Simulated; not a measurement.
**ZrAl3N4: computed properties**

These are results of an electronic-structure code, DFT PBE, scalar-relativistic, plane waves, PAW, not measurements.

Settings: cutoff 420 eV, Γ-centred mesh 12×12×4 on the computed 8-atom cell, Gaussian smearing of 0.10 eV; no spin polarisation.

The structure is relaxed at this level of theory with its symmetry kept, and needn't be the ground state of this composition.

```yaml
crystal:
  lattice:
    - [2.94418, 0.00000, 0.00000]
    - [-1.47209, 2.54974, 0.00000]
    - [0.00000, 0.00000, 10.46001]
  atoms:
    - { symbol: Zr, position: [0.33333, 0.66667, 0.50000] }
    - { symbol: Al, position: [0.33333, 0.66667, 0.00000] }
    - { symbol: Al, position: [0.66667, 0.33333, 0.24298] }
    - { symbol: Al, position: [0.66667, 0.33333, 0.75702] }
    - { symbol: N, position: [0.00000, 0.00000, 0.87908] }
    - { symbol: N, position: [0.00000, 0.00000, 0.35871] }
    - { symbol: N, position: [0.00000, 0.00000, 0.12092] }
    - { symbol: N, position: [0.00000, 0.00000, 0.64129] }
```

Problem. Formation energy from the elements' standard states (uncorrected)?

Solution. -0.796 eV/atom.

Problem. Kohn–Sham band gap?

Solution. none (metal).

Problem. Density of states at the Fermi level?

Solution. 2.1 states/eV per cell.

Problem. Orbital (Löwdin) character within 0.5 eV of the Fermi level?

Solution. Zr 4d 63 %, N 2p 25 %.

Problem. Bader charge by site (e)?

Solution. Zr (1 in the cell) 1.69, Al (1 in the cell) 2.43, Al (2 in the cell) 2.44, N (2 in the cell) -2.40, N (2 in the cell) -2.09.

Another cell of ZrAl3N4 relaxed alike, in P4/mmm, lies 297 meV/atom lower, so this cell isn't the stable form at this level.

The cell was found from a structure generator's guess, not taken from experiment. Löwdin shares on free-atom orbitals overweight diffuse shells.

Wall times with 8 atoms in the input, where recorded: PBE cell relaxation (2 runs), 28 to 37 s each; PBE single point, 64 s. They ran on one thread of Intel Xeon 6975P-C (Granite Rapids). Launch command: `dft run input.yaml --threads 1 --pin off --max-ram 2560MiB --backend cpu --events-out ev --progress --plain --runs-dir out`. This isn't a like-for-like benchmark. The hosts were shared, and the program was a development build.
